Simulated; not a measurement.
A strain series on MgSe (zincblende): uniaxial along [111], other directions held

MgSe in the zincblende structure, relaxed with r2SCAN, then strained (uniaxial along [111], other directions held; changes of length per length, axes as in the cell below) with the atoms relaxed again within the symmetry that is left. It is cubic, F-43m (No. 216); conventional cell a = 5.947 Å, 26.29 Å³ an atom. Mg is surrounded by 4 Se at 2.58 Å; Se is surrounded by 4 Mg at 2.58 Å. Values at 0 K without nuclear motion; spin polarisation is off, and the phase may be a hypothetical one.

```
Mg Se
1.0
     0.00000    2.97354    2.97354
     2.97354    0.00000    2.97354
     2.97354    2.97354    0.00000
Mg Se
1 1
Direct
  0.00000 0.00000 0.00000
  0.25000 0.25000 0.25000
```

Gaps are the least over each mesh (PBE 8×8×8, r2SCAN 8×8×8, HSE06 6×6×6 when unstrained) and the special points, which keep their unstrained names; stress is the change from the unstrained cell, compression positive.

```
strain (%)  gap, PBE (eV)  gap, r2SCAN (eV)  gap, HSE06 (eV)  edges, HSE06  stress along the strain, r2SCAN (GPa)  energy rise, r2SCAN (meV/atom)
       0.0          2.647             3.334            3.620             Γ                                   0.00                             0.0
     +1.92          2.523             3.201            3.487             Γ                                  -1.60                             2.5
     +2.15          2.508             3.185            3.470             Γ                                  -1.78                             3.2
     +2.26          2.500             3.177            3.462             Γ                                  -1.87                             3.5
     +2.43          2.489             3.165            3.450             Γ                                  -2.01                             4.0
     +3.14          2.441             3.114            3.399             Γ                                  -2.57                             6.7
     +5.07          2.310             2.972                –             –                                  -4.05                            17.2
```

The runs are scalar-relativistic, without spin-orbit coupling.

The meshes of the hybrids are coarse, so their gaps aren't converged to the digits shown.

Wall-clock times with 2 atoms in the input: PBE single point (7 runs), 1.2 to 4.6 s each; r2SCAN single point (7 runs), 2.6 to 9.8 s each; HSE06 single point (6 runs), 32 to 42 s each. They ran on 4 threads of Arm Neoverse V1 (where recorded). The times give a sense of scale, and aren't a controlled comparison. Some hosts were shared, and the program was a development build.
